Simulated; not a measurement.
# CdCl2-type ThCl₂

Level of theory: DFT, PBEsol, scalar-relativistic, no spin polarisation; plane waves to 420 eV with PAW datasets, 10×10×10 k-mesh, Gaussian smearing of 0.05 eV; PAW files: the program's generated set soft_2.

```xyz
3
Lattice="1.7685 1.0210 8.9150 -1.7685 1.0210 8.9150 0.0000 -2.0421 8.9150" Properties=species:S:1:pos:R:3 pbc="T T T"
Th    0.0000    0.0000    0.0000
Cl    0.0000    0.0000    6.9262
Cl    0.0000    0.0000   19.8187
```

The start was a prototype's sites filled with these elements, not a measured cell.

The cell is relaxed to zero pressure at this level.

The cell has space group R-3m (read at 0.01 Å). In it the stress is 0.03, 0.03, -0.02, 0.00, 0.00, 0.00 GPa and the largest force component 0.003 eV/Å. Each change below starts from this cell, without further relaxation. Stress is in GPa, positive in compression, in the order xx, yy, zz, yz, xz, xy; energies are counted from the cell above and are free energies with the smearing's entropy, which match forces and stress in a metal.

Question: What happens when atom 2 (Cl) is moved by 0.08 Å along y?

Answer: The energy changes by 9.9 meV per cell, and the force on it along the shift is -0.242 eV/Å (−F/u = 3.03 eV/Å²). Stress: 0.35, -0.23, 0.09, 0.88, 0.00, 0.00.
```
atom  Fx (eV/Å)      Fy      Fz
 Th1      0.000   0.219   0.027
 Cl2      0.000  -0.242  -0.032
 Cl3      0.000   0.023   0.005
```
In a harmonic crystal the energy would rise by −½F·u = ½ × 3.03 × 0.08² eV = 9.7 meV, which matches.

Question: What stress follows from an engineering strain of 3 % in yy, atoms carried along?

Answer: -0.60, -2.67, -1.00, 0.37, 0.00, 0.00 GPa; the energy changes by 24.8 meV per cell.
```
atom  Fx (eV/Å)      Fy      Fz
 Th1      0.000   0.000   0.000
 Cl2      0.000  -0.058   0.151
 Cl3      0.000   0.058  -0.151
```
The change of the stress over the strain gives a clamped-atom stiffness of about 90 GPa for this component, a secant value that lies under the elastic constant in tension and over it in compression, by several per cent for each per cent of strain.
In a harmonic crystal the energy would rise by V(½Cε² − σ₀ε), with σ₀ the stress of the unstrained cell, = 23.9 meV, close to the run's value; the rest has the sign of the anharmonic part, which a secant stiffness overstates.

Scalar-relativistic only: spin–orbit splittings of the heavy atoms' levels are missing. The structure is built of weakly bound layers, and this functional has no dispersion term, so their spacing and all that hangs on it (volume, the soft elastic constants, low modes, dielectric constants) are poorly given. Compounds of this kind are often insulators, so the metal found may come from the functional, which lacks a U or exact exchange, or from the structure.

Timing: 3 timed runs behind this (PBEsol single point; inputs of 3 atoms) needed 6.5 to 20 s of wall time each, on 4 threads (processor not recorded). Launch command: `dft run input.yaml --threads 4 --pin off --max-ram 4096MiB --backend cpu --events-out ev --progress --plain --runs-dir out`. The program was a development build.
